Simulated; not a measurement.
**Screening candidate structures of NdMo**

The calculation used an electronic-structure code, DFT PBE, scalar-relativistic, plane waves, PAW, and for the lanthanide a 4f-in-core norm-conserving potential. Each cell gets a short relaxation within its symmetry: 660 eV, a coarse mesh through Γ, smearing of 0.2 eV, at most 16 steps to 0.08 eV/Å and 0.8 GPa. No spin polarisation. Energies are free energies per atom, good to about 0.1 eV/atom between metallic cells, end volumes are rough, and groups of ends are read at 0.1 Å.

The candidates are structure types from databases with the species swapped and random cells on Wyckoff sites, with guessed sizes.

```csv
#,made from,sites,V start (Å³/atom)
1,LiZn cell (Fd-3m),Nd 8b; Mo 8a,25.0
2,PtRh cell (R-3m),Nd 3a; Mo 3b,22.8
3,random sites (R-3m),Nd 3b; Mo 3a,27.2
4,FeH cell (Fm-3m),Nd 4b; Mo 4a,18.8
5,random sites (P4/mmm),Nd 1a; Mo 1d,23.9
6,NbN cell (P-6m2),Nd 1a; Mo 1d,19.5
7,random sites (R-3m),Nd 6c; Mo 6c,24.0
8,TbBi cell (Fm-3m),Nd 4a; Mo 4b,25.8
9,ScIr cell (Pm-3m),Nd 1b; Mo 1a,23.4
10,random sites (R3m),Nd 3a; Mo 3a,22.5
11,GeAs cell (I4mm),Nd 2a; Mo 2a,21.6
12,random sites (Pmmn),Nd 2b; Mo 2b,24.8
13,random sites (P3m1),Nd 1b; Mo 1a,28.5
14,random sites (Cmmm),Nd 2d; Mo 2c,25.3
15,random sites (Fmmm),Nd 4b; Mo 4a,22.3
16,GdRh cell (Pm-3m),Nd 1a; Mo 1b,23.2
17,random sites (P6/mmm),Nd 2e; Mo 2d,25.9
18,MgCd cell (Pmmn),Nd 2a; Mo 2b,24.1
19,VIr cell (Cmmm),Nd 4g; Mo 4j,22.6
20,random sites (Cmmm),"Nd 4l; Mo 2b, 2d",24.0
```

Task: Which candidates end lowest after the short relaxation, and how do the others rank?

Result: The lowest end has space group R-3m (No. 166) and 26.6 Å³/atom; only candidate 7 reaches it. The lowest start before relaxing, candidate 1, ends 0.32 eV/atom higher, so unrelaxed energies would have misled.

```csv
#,E start (eV/atom),E end (eV/atom),end group,V end (Å³/atom),finished,same end as
7,1.32,0.00,R-3m,26.6,yes,-
17,2.08,0.13,P6/mmm,30.8,yes,-
19,0.57,0.15,Cmmm,25.1,yes,-
12,1.83,0.30,Pmmn,22.9,yes,-
1,0.43,0.32,Fd-3m,21.9,yes,-
9,0.48,0.48,Pm-3m,23.0,yes,-
16,0.48,0.48,Pm-3m,23.2,yes,9
3,1.08,0.48,R-3m,22.6,yes,-
18,0.65,0.48,Pmmn,22.7,yes,-
10,2.01,0.48,R-3m,22.6,yes,3
5,0.70,0.49,Pm-3m,22.9,yes,9
2,0.64,0.60,R-3m,22.9,yes,-
13,1.11,0.66,P-6m2,22.6,yes,-
6,1.36,0.66,P-6m2,22.7,yes,13
20,2.17,0.71,Cmmm,22.7,yes,-
14,1.46,1.04,P4/mmm,24.3,yes,-
4,1.72,1.14,Fm-3m,25.6,yes,-
15,1.72,1.14,Fm-3m,25.6,yes,4
8,1.14,1.14,Fm-3m,25.8,yes,4
11,1.58,1.15,Fm-3m,25.5,yes,4
```

Energies count from the lowest end; groups are read at 0.1 Å. Ends are matched loosely, so a merged end can be a slightly distorted copy, and ends listed apart can be strained forms of one structure.

The runs shown took about 8.9 CPU minutes on Intel(R) Xeon(R) 6975P-C (Granite Rapids), a shared host. Some structure types and database cells were kept out of the candidates from the start, so a known form may be missing.

The lanthanide is trivalent by construction, without f bands, f moments or other valences.
